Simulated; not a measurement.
# GaN: the cost of one run

Method: DFT PBE+D3(BJ), scalar-relativistic, plane waves, PAW.

3 further runs of the same task are left out: 3 set aside as unsound or not needed.

## 1. The structure to begin with

It takes space group P-1 (No. 2, triclinic). The conventional cell has a = 3.207 Å, b = 3.207 Å, c = 17.500 Å, α = 90.00°, β = 90.00°, γ = 120.00°. Ga (site symmetry 1) is surrounded by 3 N at 1.85 Å. N (site symmetry 1) has 3 Ga at 1.85 Å as nearest neighbours.

Coordinates:

```cif
data_structure
_symmetry_space_group_name_H-M 'P-1'
_symmetry_Int_Tables_number 2
_cell_length_a 3.2067
_cell_length_b 3.2067
_cell_length_c 17.5000
_cell_angle_alpha 90.000
_cell_angle_beta 90.000
_cell_angle_gamma 120.000
_cell_volume 155.84
loop_
_atom_site_label
_atom_site_type_symbol
_atom_site_symmetry_multiplicity
_atom_site_Wyckoff_symbol
_atom_site_fract_x
_atom_site_fract_y
_atom_site_fract_z
_atom_site_occupancy
Ga1 Ga 2 i 0.33333 0.50000 0.90000 1
N1 N 2 i 0.66667 0.16667 0.90000 1
```

This is the geometry of the first run shown, built on a cell relaxed beforehand with the same method.

## 2. The scan

Atoms count from 1 in the order of the input.

The upper layer of a bilayer is slid along a line and lifted, both layers rigid.

The axes are (1) slide of the upper layer along the first surface vector, from Ga3 above Ga1: 6 values from 0.00 to 2.67 Å, periodic; (2) distance between the facing planes of atoms: 6 values from 3.50 to 5.30 Å.

Nothing else is relaxed. Energies count from the two layers apart. Points are written as (first, second).

## 3. The run at (1.07 Å, 3.50 Å)

A dipole layer in the vacuum cancels the field that periodic copies would set up if the slab's two faces differ.

input.yaml reads:

```yaml
crystal:
  lattice:
    - [3.2066588448, 0.0, 0.0]
    - [-1.6033294224, 2.7770480208, 0.0]
    - [0.0, 0.0, 17.5]
  atoms:
    - { symbol: Ga, position: [0.3333333333, 0.6666666667, 0.2571428571] }
    - { symbol: "N", position: [0.6666666667, 0.3333333333, 0.2571428571] }
    - { symbol: Ga, position: [0.6666666667, 0.6666666667, 0.4571428571] }
    - { symbol: "N", position: [0.3333333333, 1.0, 0.4571428571] }
basis:
  ecutwfc: 420
kpoints:
  mp_grid: { grid: [9, 9, 1] }
hamiltonian:
  xc: pbe
  dispersion: d3bj
scf:
  occupations: { method: gaussian, width: 0.05 }
output:
  forces: true
  eigenvalues: true
efield:
  axis: 3
  dipole_correction: true
  ramp_width: 0.04
```

Command:

```bash
dft run input.yaml --threads 1 --pin off --max-ram 3072MiB --backend cpu --events-out ev --progress --plain --runs-dir out
```

**Question.** How long does this run take on 1 thread of Intel Xeon 6975P-C (Granite Rapids), shared host, and how much memory does it need?

About 6.3 s, with a peak of 0.43 GiB.
